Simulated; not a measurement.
SrHgI3: start and end of a relaxation

Recipe of this trial structure of SrHgI3: perovskite family, tilts a0a0c+ (P4/mbm, No. 127) (A site Sr; B site Hg; X site I). The dimensions are guesses.

start:

Space group P4/mbm (No. 127). a = 8.111 Å, b = 8.111 Å, c = 5.736 Å, α = 90.00°, β = 90.00°, γ = 90.00°
| atom | site | symmetry | x | y | z |
| --- | --- | --- | --- | --- | --- |
| Sr | 2c | m.mm | 0.0000 | 0.5000 | 0.5000 |
| Hg | 2a | 4/m.. | 0.5000 | 0.5000 | 0.0000 |
| I | 4g | m.2m | 0.7784 | 0.2784 | 0.0000 |
| I | 2b | 4/m.. | 0.5000 | 0.5000 | 0.5000 |

All numbers below come from DFT PBE, scalar-relativistic, plane waves, PAW. Cutoff 420 eV, Gaussian smearing, Γ-centred meshes. Cell and atoms relax on a converged mesh. In metals the finer mesh still leaves noise of several meV/atom or more. The steps can't lower the symmetry of their start. No spin polarisation.

end:

Space group P4/mbm (No. 127). a = 9.435 Å, b = 9.435 Å, c = 5.560 Å, α = 90.00°, β = 90.00°, γ = 90.00°
```json
{"atom": "Sr", "site": "2c", "symmetry": "m.mm", "x": "0.0000", "y": "0.5000", "z": "0.5000"}
{"atom": "Hg", "site": "2a", "symmetry": "4/m..", "x": "0.5000", "y": "0.5000", "z": "0.0000"}
{"atom": "I", "site": "4g", "symmetry": "m.2m", "x": "0.8532", "y": "0.3532", "z": "0.0000"}
{"atom": "I", "site": "2b", "symmetry": "4/m..", "x": "0.5000", "y": "0.5000", "z": "0.5000"}
```

The symmetry stays P4/mbm (No. 127). The volume per atom grows by 31.2 %, from 37.7 to 49.5 Å³. The shortest distance goes from 2.87 Å (Hg–I) to 2.78 Å (Hg–I). The ratio c/a of the conventional cell changes by a factor of 0.83. The energy falls by about 0.25 eV/atom (the start's value is from the coarse mesh).

| Item | Value |
| --- | --- |
| Volume per atom | 49.5 Å³ |
| Density | 4.5 g/cm³ |
| Energy over the elements | −0.89 eV/atom |
| Gap on the 4×4×8 mesh of the 10-atom cell | 0 eV (a metal) |

Energies over the elements count from the elements' standard structures at the same level, with no fitted energy shifts. The references include crystalline Hg. Whether it is stable depends on the other phases of the system, which aren't compared here.

The last run used Gaussian smearing of 0.10 eV. Weakly bound directions are ill-defined at this level, which has no dispersion term. Spin–orbit coupling, which can matter for Hg and I, is left out. The reference form of I is held partly by dispersion forces, which this level lacks. Symmetry constrained the relaxation, so the result can be a saddle point. In all, the 3 runs took 54 min on 1 thread of Arm Neoverse V1 (shared host).
